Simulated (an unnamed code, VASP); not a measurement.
# Co (free-standing square Co monolayer, spacing 2.375 A): VASP beside the unnamed code

Aim: how closely do two programs agree when they are given the same cell, functional and k mesh? The cell is taken from a series of runs on this material, whose earlier steps may have relaxed, scaled, displaced or heated it; both programs get it as it stands.

Program: the unnamed code. Level of theory: plane waves, with VASP 6.6.1 beside it; PBE. Results are calculated unless marked as measured.

### 1. Set-up

The cell holds 1 atom: 1 Co. Cell: a = 2.375 Å, b = 2.375 Å, c = 14.000 Å, α = 90.0°, β = 90.0°, γ = 90.0°. As first built, before any earlier steps moved the atoms or strained the cell (in the runner's words): model lattice. Vacuum lies along c.

### 2. The unnamed code: single point, PBE, pair 1

The unnamed code runs on its PAW soft_1 files.

A single point takes one fixed geometry, so differences don't come from the geometry; what else differs is listed under the comparison.

The input, input.yaml:

```yaml
crystal:
  lattice:
    - [2.375, 0.0, 0.0]
    - [0.0, 2.375, 0.0]
    - [0.0, 0.0, 14.0]
  atoms:
    - { symbol: Co, position: [0.0, 0.0, 0.5], spin: 0.6 }
magnetization:
  spin_polarized: true
kpoints:
  mp_grid: { grid: [24, 24, 1] }
hamiltonian:
  xc: pbe
  pseudopotentials: { kind: paw, paw: { folder: soft_1 } }
scf:
  occupations: { method: fermi_dirac, width: 0.05 }
  max_iter: 120
  convergence: { dr2_threshold: 1.0e-08 }
  lower_state_search: "off"
basis:
  ecutwfc: 420.0
output:
  stress: true
```

On the command line:

```bash
> dft run input.yaml --threads 1 --pin off --max-ram 2560MiB --backend cpu --events-out ev --progress --plain --runs-dir out
```

Numbers of over 12 decimals in the logs are rounded to 6 here.

Output:

```text
Warning: output.stress: scf.convergence.dr2_threshold = 1e-8 eV is looser than the 1e-10 eV advised for a printed stress (1e-10 eV for each atom of the cell: 1). What an SCF threshold leaves in a stress goes as its square root, and in the free energy as the threshold itself, and one threshold admits the most on a small cell: [figures from the program's tests cut] Set scf.convergence.dr2_threshold to 1e-10 eV or tighter. The threshold is an SCF's pass mark: one that does not reach it within its budget of iterations ends unconverged, or closes short of it on a stop that the run arms, and scf.convergence.dr2_threshold's page says what that costs each kind of run
Engine: dft, aarch64-unknown-linux-gnu
Pseudopotentials: kind: paw
Pseudopotential: Co, paw, valence charge 17, recommended cutoff 420 eV (normal), soft_1/Co.paw
Functional definition: PBE
  parameter kappa = 0.804
  parameter beta = 0.066725
  exchange = pbe_x(kappa = kappa, mu = beta*pi^2/3)
  correlation = pbe_c(beta = beta)
Crystal: 1 atoms, lattice volume = 78.969 Å³
Basis set: ecut = 420 eV, 1515 PW (Γ)
Bands: 13, of which v1, the nominal top of the filled ones, is band 9 counted from 1 (8 counted from 0)
Symmetry: 16 space group operations
Space group: P4/mmm (ITA 123), of the structure as read, at distance tolerance 4.3e-5 Å
Magnetic group: BNS 123.339 (UNI 999), of the structure as read, at distance tolerance 4.3e-5 Å
k-points: 91 of 576
Non-local potential: Co, projectors of the file, l = 0: 3, l = 1: 2, l = 2: 3, l = 3: 1
PAW form: soft (Blöchl's): semilocal exchange-correlation on the pseudo side does not see the compensation charge
PAW one-centre angular grid: Co, 590 points (default); XC on 64 Gauss nodes
Initial density: superposition of atomic densities (neutral atoms: chi_scale 0, normalization atom)
Starting moments: Σ|m| = 0.6 μB on 1 of 1 site
Initial wavefunctions: pseudopotential atomic-orbital guess
Functional: x = pbe(κ = 0.804, μ = 0.219515), c = pbe(β = 0.066725)
SCF iter   1: F=—  HF=-5124.449712 eV  |F-HF|=—  |Δ(HF+E_count)|=         —  Δρ=7.53e-2 (↑7.53e-2 ↓1.20e-2)  dr2=3.22e0  dr2_m=1.21e0  M=1.308 μB ∫|m|=1.311 μB  β_m=1.00  ethr=3.10e-3  ⟨swp⟩=5.7  Hψ=14011  notcnv=0
preconditioner: auto → LDOS  [metal: Δε(μ)=0.003 eV  Ē_g=8.112 eV  σ=0.050 eV  W_gap=0.02  n_scr=8 (ndim 8)  ℏωp=12.5 eV  f_vac=0.692  D(μ)=3.21/eV (n_scr^D=24)]
spin=Collinear: LDOS preconditioning applied to the charge; magnetization (m = ρ↑ − ρ↓) channel mixes plain (no charge-response kernel on spin).
SCF iter   2: F=—  HF=-5124.042450 eV  |F-HF|=—  |Δ(HF+E_count)|=   4.07e-1  Δρ=3.62e-2 (↑3.62e-2 ↓7.43e-3)  dr2=1.01e0  dr2_m=2.95e-1  M=1.636 μB ∫|m|=1.649 μB  β_m=1.00  ethr=3.10e-3  ⟨swp⟩=2.9  Hψ=5853  notcnv=0  defer=1
SCF iter   3: F=—  HF=-5123.886811 eV  |F-HF|=—  |Δ(HF+E_count)|=   1.56e-1  Δρ=1.25e-2 (↑1.25e-2 ↓7.65e-3)  dr2=1.21e-1  dr2_m=6.34e-2  M=1.763 μB ∫|m|=1.795 μB  β_m=1.00  ethr=3.10e-3  ⟨swp⟩=3.0  Hψ=3770  notcnv=0  defer=1
SCF iter   4: F=—  HF=-5123.994652 eV  |F-HF|=—  |Δ(HF+E_count)|=   1.08e-1  Δρ=6.59e-3 (↑4.91e-3 ↓6.59e-3)  dr2=7.44e-3  dr2_m=2.09e-2  M=1.823 μB ∫|m|=1.882 μB  β_m=1.00  ethr=7.11e-4  ⟨swp⟩=2.8  Hψ=4225  notcnv=0  defer=1
SCF iter   5: F=—  HF=-5124.131575 eV  |F-HF|=—  |Δ(HF+E_count)|=   1.37e-1  Δρ=4.61e-3 (↑3.47e-3 ↓4.61e-3)  dr2=1.78e-3  dr2_m=1.12e-2  M=1.868 μB ∫|m|=1.949 μB  β_m=1.00  ethr=4.37e-5  ⟨swp⟩=3.0  Hψ=5044  notcnv=0  defer=1
SCF iter   6: F=—  HF=-5124.217194 eV  |F-HF|=—  |Δ(HF+E_count)|=   8.56e-2  Δρ=3.36e-3 (↑2.04e-3 ↓3.36e-3)  dr2=1.72e-3  dr2_m=4.86e-3  M=1.895 μB ∫|m|=1.993 μB  β_m=0.30  ethr=1.05e-5  ⟨swp⟩=2.6  Hψ=5037  notcnv=0  defer=1
Mixer restart at iter 6: flushing history
spin-set hold released at iteration 6 (site moments contracting): the magnetisation degrees of freedom join the quasi-Newton model from the next iteration; the mixer history was flushed
SCF iter   7: F=—  HF=-5124.287664 eV  |F-HF|=—  |Δ(HF+E_count)|=   7.05e-2  Δρ=4.54e-3 (↑2.99e-3 ↓4.54e-3)  dr2=2.23e-3  dr2_m=9.85e-3  M=1.916 μB ∫|m|=2.026 μB  β_m=0.55  ethr=1.01e-5  ⟨swp⟩=2.0  Hψ=4805  notcnv=0  defer=1
SCF iter   8: F=—  HF=-5124.369315 eV  |F-HF|=—  |Δ(HF+E_count)|=   8.17e-2  Δρ=3.71e-3 (↑3.16e-3 ↓3.71e-3)  dr2=7.47e-4  dr2_m=8.37e-3  M=1.988 μB ∫|m|=2.136 μB  β_m=0.82  ethr=1.01e-5  ⟨swp⟩=2.6  Hψ=5183  notcnv=0  defer=1
SCF iter   9: F=—  HF=-5124.371450 eV  |F-HF|=—  |Δ(HF+E_count)|=   2.14e-3  Δρ=1.01e-3 (↑1.01e-3 ↓8.73e-4)  dr2=1.75e-3  dr2_m=1.51e-5  M=2.005 μB ∫|m|=2.170 μB  β_m=0.67  ethr=4.40e-6  ⟨swp⟩=2.2  Hψ=4995  notcnv=0  defer=5
SCF iter  10: F=—  HF=-5124.371091 eV  |F-HF|=—  |Δ(HF+E_count)|=   3.59e-4  Δρ=4.73e-4 (↑2.09e-4 ↓4.73e-4)  dr2=1.51e-4  dr2_m=2.55e-5  M=2.002 μB ∫|m|=2.165 μB  β_m=0.60  ethr=4.40e-6  ⟨swp⟩=2.8  Hψ=4764  notcnv=0  defer=5
SCF iter  11: F=—  HF=-5124.371112 eV  |F-HF|=—  |Δ(HF+E_count)|=   2.12e-5  Δρ=7.50e-5 (↑6.37e-5 ↓7.50e-5)  dr2=6.92e-6  dr2_m=1.34e-6  M=2.002 μB ∫|m|=2.165 μB  β_m=0.80  ethr=8.88e-7  ⟨swp⟩=2.0  Hψ=3688  notcnv=0  defer=5
SCF iter  12: F=—  HF=-5124.371137 eV  |F-HF|=—  |Δ(HF+E_count)|=   2.45e-5  Δρ=4.98e-5 (↑1.69e-5 ↓4.98e-5)  dr2=1.12e-6  dr2_m=4.40e-7  M=2.002 μB ∫|m|=2.165 μB  β_m=0.87  ethr=4.07e-8  ⟨swp⟩=2.1  Hψ=3707  notcnv=0  defer=5
SCF iter  13: F=—  HF=-5124.371139 eV  |F-HF|=—  |Δ(HF+E_count)|=   2.61e-6  Δρ=1.52e-5 (↑3.72e-6 ↓1.52e-5)  dr2=7.56e-8  dr2_m=3.76e-8  M=2.002 μB ∫|m|=2.166 μB  β_m=0.94  ethr=6.60e-9  ⟨swp⟩=2.6  Hψ=4108  notcnv=0  defer=5
SCF iter  14: F=—  HF=-5124.371139 eV  |F-HF|=—  |Δ(HF+E_count)|=   1.76e-7  Δρ=7.67e-6 (↑2.52e-6 ↓7.67e-6)  dr2=4.47e-8  dr2_m=6.01e-9  M=2.003 μB ∫|m|=2.166 μB  β_m=0.97  ethr=4.45e-10  ⟨swp⟩=2.0  Hψ=3952  notcnv=0  defer=5
iter 15 met the thresholds in force, and the SCF goes on: an eigenvalue changes by 0.64 meV, over its tolerance of 0.16 meV (output.eigenvalues, Limitations)
SCF iter  15: F=-5124.371139 eV  HF=-5124.371139 eV  |F-HF|=1.02e-10  |Δ(HF+E_count)|=   5.89e-9  Δρ=4.26e-7 (↑2.52e-7 ↓4.26e-7)  dr2=1.37e-10  dr2_m=3.20e-11  M=2.003 μB ∫|m|=2.166 μB  β_m=0.98  ethr=5.88e-11  ⟨swp⟩=3.2  Hψ=9226  notcnv=0
SCF iter  16: F=-5124.371139 eV  HF=-5124.371139 eV  |F-HF|=1.82e-11  |Δ(HF+E_count)|=  1.91e-10  Δρ=8.99e-8 (↑4.49e-8 ↓8.99e-8)  dr2=4.92e-12  dr2_m=2.12e-12  M=2.003 μB ∫|m|=2.166 μB  ethr=1.00e-12  ⟨swp⟩=1.7  Hψ=6747  notcnv=0
SCF 1 converged in 16 iterations: F = -5124.371139 eV  dr2 = 4.92e-12
  greatest PAW one-centre occupation: 1.002 electrons in one spin orbital (limit 2), on the Co atom at site 0 (counted from 0), in its partial waves of l = 1
SCF converged after 16 iterations
an eigenvalue changed by more than its tolerance at an iteration that met the thresholds in force, so the SCF went on 1 time: the last check found none over its tolerance
Magnetization: 2.0025 μB (9.5013 up, 7.4987 down)
Absolute magnetization: 2.1660 μB (∫|ρ↑−ρ↓|, with the PAW one-centre terms)
Spin contamination: 0.0512 ħ² per cell (⟨S²⟩ above its minimum at these occupations)
Per-site moments (μB) at R_I (Å): [(2.038104, 0.979687)]
Free energy (F): -5124.371139 eV
Harris-Foulkes:  -5124.371139 eV  (|F-HF|=1.82e-11)
Internal energy: -5124.356758 eV  (E = F + TS)
E sigma→0 (E₀):  -5124.363949 eV
Entropy (-TS):   -0.014381 eV (-14.381 meV/atom)
Fermi energy:    -1.451993 eV
--- Per-component energies (eV) ---
  E_band       = -582.283098
  E_kinetic    = 287.881142
  E_local      = -11721.168788  (includes V_loc(G=0)·N_el)
  E_nonlocal   = 438.010041
  E_hartree    = 5542.908233
  E_xc         = -88.835297
  E_vxc        = -114.021195  (∫ρ·V_xc dr)
  E_paw        = -1574.265749  (= ΣΔE_a)
  E_vpaw       = -558.800672  (= ΣTr[D̂ρ^β])
  E_aug_tail   = -0.000017  (compensation charges beyond the density's cutoff)
  E_ewald      = 1991.113677
  E_smearing   = -0.014381  (= −TS)
  E_closure    = 0.000000  (closes the sum)
  Σ components = -5124.371139   (vs F -5124.371139, Δ=0.00e0)
--- Stress (GPa, compression-positive) ---
       -3.484397       0.000000       0.000000
        0.000000      -3.484397       0.000000
        0.000000       0.000000      -0.000465
  P = ⅓ Tr σ = -2.3231 GPa (-23.231 kbar)
```

The job ended after 16 s (1 thread of Arm Neoverse V1, shared host; peak memory 0.4 GiB).

Reading the cycles: dr2 is the Hartree energy of the density residual (eV), the measure of convergence; HF is the Harris–Foulkes estimate of the energy, which meets the free energy F at convergence.

### 3. VASP: single point, PBE, pair 1

The same cell, functional, mesh and smearing now go to VASP, with its own data sets.

Lines of VASP's logs that name or quote its potential files are left out.

The input, INCAR:

```
SYSTEM = Co
PREC = Accurate
ENCUT = 600
EDIFF = 1E-06
NELM = 200
ISMEAR = -1
SIGMA = 0.05
LREAL = .FALSE.
ALGO = Normal
GGA = PE
NBANDS = 13
ISPIN = 2
MAGMOM = 2.04
LASPH = .TRUE.
LMAXMIX = 4
LORBIT = 11
LWAVE = .FALSE.
LCHARG = .FALSE.
ISIF = 2
GGA_COMPAT = .FALSE.
KPAR = 2
```

The input, POSCAR:

```
Co
1.0
    2.3750000000      0.0000000000      0.0000000000
    0.0000000000      2.3750000000      0.0000000000
    0.0000000000      0.0000000000     14.0000000000
Co
1
Direct
    0.0000000000      0.0000000000      0.5000000000
```

The input, KPOINTS:

```
Automatic mesh
0
Gamma
24 24 1
0 0 0
```

The projector-augmented-wave data sets are Co (PBE family, release 64).

On the command line:

```bash
> mpirun -np 2 vasp_std
```

Output:

```text
[banner, memory and clock lines left out]
running    2 mpi-ranks, on    1 nodes
 distrk:  each k-point on    1 cores,    2 groups
 distr:  one band on    1 cores,    1 groups

 POSCAR found type information on POSCAR Co
 POSCAR found :  1 types and       1 ions
 LDA part: xc-table for (Slater+PW92), standard interpolation
 POSCAR, INCAR and KPOINTS ok, starting setup
 FFT: planning ... GRIDC
 FFT: planning ... GRID_SOFT
 FFT: planning ... GRID
 WAVECAR not read
 entering main loop
       N       E                     dE             d eps       ncg     rms          rms(c)
DAV:   1     0.403457425522E+02    0.40346E+02   -0.34824E+03  4740   0.576E+02
DAV:   2    -0.440567053065E+01   -0.44751E+02   -0.40764E+02  5147   0.124E+02
DAV:   3    -0.576478093250E+01   -0.13591E+01   -0.13543E+01  5715   0.268E+01
DAV:   4    -0.578325466909E+01   -0.18474E-01   -0.18472E-01  6251   0.335E+00
DAV:   5    -0.578353505914E+01   -0.28039E-03   -0.28039E-03  5866   0.336E-01    0.820E+00
DAV:   6    -0.582264775855E+01   -0.39113E-01   -0.15485E+01  5902   0.426E+01    0.822E+00
DAV:   7    -0.528765166383E+01    0.53500E+00   -0.27874E+00  5787   0.180E+01    0.212E+00
DAV:   8    -0.527316593530E+01    0.14486E-01   -0.17488E-01  5594   0.322E+00    0.111E+00
DAV:   9    -0.526441837774E+01    0.87476E-02   -0.18546E-02  5120   0.107E+00    0.381E-01
DAV:  10    -0.526411591356E+01    0.30246E-03   -0.79412E-03  5167   0.812E-01    0.160E-01
DAV:  11    -0.526367010913E+01    0.44580E-03   -0.11139E-03  5257   0.311E-01    0.972E-02
DAV:  12    -0.526352371971E+01    0.14639E-03   -0.16467E-04  4977   0.118E-01    0.451E-02
DAV:  13    -0.526337278903E+01    0.15093E-03   -0.19650E-04  5077   0.144E-01    0.256E-02
DAV:  14    -0.526325687519E+01    0.11591E-03   -0.12328E-04  5025   0.468E-02    0.146E-02
DAV:  15    -0.526329577895E+01   -0.38904E-04   -0.26427E-05  4802   0.298E-02    0.104E-02
DAV:  16    -0.526332585612E+01   -0.30077E-04   -0.10354E-05  4882   0.191E-02    0.688E-03
DAV:  17    -0.526332529719E+01    0.55893E-06   -0.76810E-06  4837   0.124E-02
   1 F= -.52633253E+01 E0= -.52559565E+01  d E =-.147376E-01  mag=     1.9876
```

Hardware: 2 MPI ranks of Intel Xeon 6975P-C (Granite Rapids), shared host.

From OUTCAR (step 3):

```text
ion  position               nearest neighbor table
   1  0.000  0.000  0.500-

  LATTYP: Found a simple tetragonal cell.
 ALAT       =     2.3750000000
 C/A-ratio  =     5.8947368421

 Subroutine GETGRP returns: Found 16 space group operations
 (whereof 16 operations were pure point group operations)

The static configuration has the point symmetry D_4h.

 Found     91 irreducible k-points:

   k-points           NKPTS =     91   k-points in BZ     NKDIM =     91   number of bands    NBANDS=     13

   dimension x,y,z NGX =    20 NGY =   20 NGZ =  112
   dimension x,y,z NGXF=    40 NGYF=   40 NGZF=  224

   ENCUT  =  600.0 eV  44.10 Ry    6.64 a.u.   4.74  4.74 27.96*2*pi/ulx,y,z

   NELECT =       9.0000    total number of electrons

 k-points in reciprocal lattice and weights: Automatic mesh
   0.00000000  0.00000000  0.00000000       0.002
   0.04166667  0.00000000  0.00000000       0.007
   0.08333333  0.00000000  0.00000000       0.007
   0.12500000  0.00000000  0.00000000       0.007
   0.16666667  0.00000000  0.00000000       0.007
   0.20833333  0.00000000  0.00000000       0.007
   0.25000000  0.00000000  0.00000000       0.007
   0.29166667  0.00000000  0.00000000       0.007
   0.33333333  0.00000000  0.00000000       0.007
[...]
0.50000000  0.45833333  0.00000000       0.007
   0.50000000  0.50000000  0.00000000       0.002

 average (electrostatic) potential at core
       1 -91.1812

 E-fermi :  -2.6192

 spin component 1
 k-point     1 :       0.0000    0.0000    0.0000
  band No.  band energies     occupation
    ...
      2      -6.4143      1.00000
      3      -5.3724      1.00000
      4      -4.0245      1.00000
      5      -4.0245      1.00000
      6      -3.7701      1.00000
      7      -2.0872      0.00002
      8       1.6505      0.00000
      9       2.8822      0.00000
     10       2.9624      0.00000
     11       5.9860      0.00000
    ...

 k-point     2 :       0.0417    0.0000    0.0000
  band No.  band energies     occupation
    ...
      2      -6.3937      1.00000
      3      -5.3591      1.00000
      4      -4.0886      1.00000
      5      -4.0220      1.00000
      6      -3.7876      1.00000
      7      -1.9969      0.00000
      8       1.6957      0.00000
      9       2.9310      0.00000
     10       3.0059      0.00000
     11       6.0354      0.00000
    ...

 k-point     3 :       0.0833    0.0000    0.0000
  band No.  band energies     occupation
    ...
      2      -6.3305      1.00000
      3      -5.3195      1.00000
      4      -4.2541      1.00000
      5      -4.0149      1.00000
      6      -3.8385      1.00000
      7      -1.7512      0.00000
      8       1.8312      0.00000
      9       3.0772      0.00000
     10       3.1366      0.00000
     11       6.1830      0.00000
    ...

 k-point     4 :       0.1250    0.0000    0.0000
  band No.  band energies     occupation
    ...
      2      -6.2199      1.00000
      3      -5.2548      1.00000
      4      -4.4734      1.00000
      5      -4.0036      1.00000
      6      -3.9186      1.00000
      7      -1.3933      0.00000
      8       2.0570      0.00000
      9       3.3195      0.00000
     10       3.3547      0.00000
     11       6.4279      0.00000
    ...

 k-point     5 :       0.1667    0.0000    0.0000
  band No.  band energies     occupation
    ...
      2      -6.0489      1.00000
      3      -5.1666      1.00000
      4      -4.7120      1.00000
      5      -4.0214      1.00000
      6      -3.9888      1.00000
      7      -0.9511      0.00000
      8       2.3732      0.00000
      9       3.6565      0.00000
     10       3.6602      0.00000
     11       6.7680      0.00000
    ...

 k-point     6 :       0.2083    0.0000    0.0000
  band No.  band energies     occupation
    ...
      2      -5.7914      1.00000
      3      -5.0563      1.00000
      4      -4.9496      1.00000
      5      -4.1391      1.00000
      6      -3.9716      1.00000
      7      -0.4370      0.00000
      8       2.7796      0.00000
      9       4.0530      0.00000
     10       4.0863      0.00000
     11       7.2010      0.00000
    ...

  Total       -1.7394584     -1.7394584     -0.0100247     -0.0000000     -0.0000000     -0.0000000
  in kB      -35.2914381    -35.2914381     -0.2033887     -0.0000000     -0.0000000     -0.0000000
  external PRESSURE =     -23.5954216 kB  Pullay stress =       0.0000000 kB

  energy-cutoff  :      600.00
  volume of cell :       78.97
      direct lattice vectors                 reciprocal lattice vectors
     2.375000000  0.000000000  0.000000000     0.421052632  0.000000000  0.000000000
     0.000000000  2.375000000  0.000000000     0.000000000  0.421052632  0.000000000
     0.000000000  0.000000000 14.000000000     0.000000000  0.000000000  0.071428571

 POSITION                                       TOTAL-FORCE (eV/Angst)
 -----------------------------------------------------------------------------------
      0.00000      0.00000      7.00000         0.000000      0.000000      0.000000
 -----------------------------------------------------------------------------------
    total drift:                               -0.000000     -0.000000      0.000000

  FREE ENERGIE OF THE ION-ELECTRON SYSTEM (eV)
  ---------------------------------------------------
  free  energy   TOTEN  =        -5.2633252972 eV

  energy  without entropy=       -5.2485876805  energy(sigma->0) =       -5.25595649

 total charge
# of ion       s       p       d       tot
------------------------------------------
    1        0.474   0.256   7.196   7.927

 magnetization (x)
# of ion       s       p       d       tot
------------------------------------------
    1        0.023  -0.025   2.022   2.020

[... 6 further parts left out ...]
```

The cell holds one magnetic atom, so no antiferromagnetic order fits into it.

### 4. Side by side

Known differences besides the potentials themselves: VASP starts from the moments at which the unnamed code ended; the data sets hold 17 valence electrons in the unnamed code (on its PAW soft_1 files) and 9 in VASP; the cutoff is 420 eV in the unnamed code and 600 eV in VASP; site moments are counted in spheres of each program's own size. Total energies have different zeros and are not compared.

Compared:

| quantity | unnamed code | VASP | difference |
| --- | --- | --- | --- |
| pressure (GPa) | -2.32 | -2.36 | +0.04 |
| total moment (μB) | 2.00 | 1.99 | +0.01 |
| moment on Co1 (μB) | 2.04 | 2.02 | +0.02 |

Where the cell holds vacuum, a pressure given here is an average over it and none of the material.

### 5. The unnamed code: single point, PBE, pair 2

With cell and atoms fixed, the geometry can't cause a difference; cores, projectors, grids and the points listed under the comparison can.

The cell is taken from a series of runs on this material, whose earlier steps may have relaxed, scaled, displaced or heated it; both programs get it as it stands.

input.yaml: that of step 2 with these lines changed.

```diff
@@ -2,4 +2,4 @@
   lattice:
-    - [2.375, 0.0, 0.0]
-    - [0.0, 2.375, 0.0]
+    - [2.4567191, 0.0, 0.0]
+    - [0.0, 2.4567191, 0.0]
     - [0.0, 0.0, 14.0]
```

On the command line:

```bash
> dft run input.yaml --threads 1 --pin off --max-ram 2560MiB --backend cpu --events-out ev --progress --plain --runs-dir out
```

Output:

```text
[...]
Crystal: 1 atoms, lattice volume = 84.497 Å³
Basis set: ecut = 420 eV, 1591 PW (Γ)
Bands: 13, of which v1, the nominal top of the filled ones, is band 9 counted from 1 (8 counted from 0)
Symmetry: 16 space group operations
[...]
k-points: 91 of 576
[...]
Internal energy: -5124.213423 eV  (E = F + TS)
E sigma→0 (E₀):  -5124.221112 eV
Entropy (-TS):   -0.015377 eV (-15.377 meV/atom)
Fermi energy:    -1.568890 eV
[...]
--- Stress (GPa, compression-positive) ---
       -4.661723      -0.000000       0.000000
        0.000000      -4.661723       0.000000
        0.000000       0.000000      -0.000307
  P = ⅓ Tr σ = -3.1079 GPa (-31.079 kbar)
[key lines of the parts left out:]
SCF converged after 15 iterations
Magnetization: 2.0294 μB (9.5147 up, 7.4853 down)
Free energy (F): -5124.228800 eV
```

The job ended after 16 s (1 thread of Arm Neoverse V1, shared host; peak memory 0.41 GiB).

[end of part 1 of 2]

[Lines on the potential files, build, host, timing and source positions are cut from VASP's logs without a mark.]

[Logs are printed without paths, hosts, clocks, repeated set-up lines and the standing remarks that a program may print on its own settings, such as how far it seeks lower states.]

[Hosts, paths, dates, database ids (printed as entryN), source tags and the programs' standing remarks are cut or masked in the printed files.]

[VASP runs that did not converge can be left out without a line of their own.]
